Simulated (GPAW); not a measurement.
The system is RhO2.

```
Rh O
1.0
     0.00000    2.39676    2.39676
     2.39676    0.00000    2.39676
     2.39676    2.39676    0.00000
Rh O
1 2
Cartesian
  0.0000 0.0000 0.0000
  1.1984 1.1984 1.1984
  3.5951 3.5951 3.5951
```

The cell comes from a database or a generator and needn't be the stable form of this composition.

```yaml
Program: GPAW 26.7.0
Task: relaxation of cell and atoms
Functional: PBE
Potentials_or_basis: GPAW PAW data sets (gpaw-data 1.2.1)
Cutoff: 800 eV
Basis: pw
k_mesh: 7 × 7 × 7
Occupations: fermi-dirac, width 0.05 eV
Spin: no spin polarisation
```

At the start: pressure 25.8 GPa; volume 9.18 Å³/atom.

How do energy, volume and symmetry change on relaxing?

Over 4 steps the energy falls by 61.1 meV/atom and the volume is 9.98 Å³/atom (+8.8 %); space group Fm-3m (No. 225, to 0.05 Å).

Step by step:
```csv
step,energy change (eV),largest force (eV/Å),pressure (GPa),volume (Å³)
1,0.0000,0.0000,25.78,27.54
2,-0.0815,0.0000,18.41,28.12
3,-0.1821,0.0000,1.68,29.77
4,-0.1833,0.0000,0.14,29.95
```

Final structure:
```yaml
crystal:
  lattice:
    - [0.00000, 2.46487, 2.46487]
    - [2.46487, 0.00000, 2.46487]
    - [2.46487, 2.46487, 0.00000]
  atoms:
    - { symbol: Rh, position: [0.00000, 0.00000, 0.00000] }
    - { symbol: O, position: [0.25000, 0.25000, 0.25000] }
    - { symbol: O, position: [0.75000, 0.75000, 0.75000] }
```

Caveat: the real-space grid changes only in steps as the cell moves; an odd number of electrons without spin polarisation forces a metal; a magnetic or distorted state may lie lower.

Timing: the PBE cell relaxation behind this (3 atoms in its input) took 82 s (wall time) on one thread of Arm Neoverse V1. The host was shared, so the time is rough.
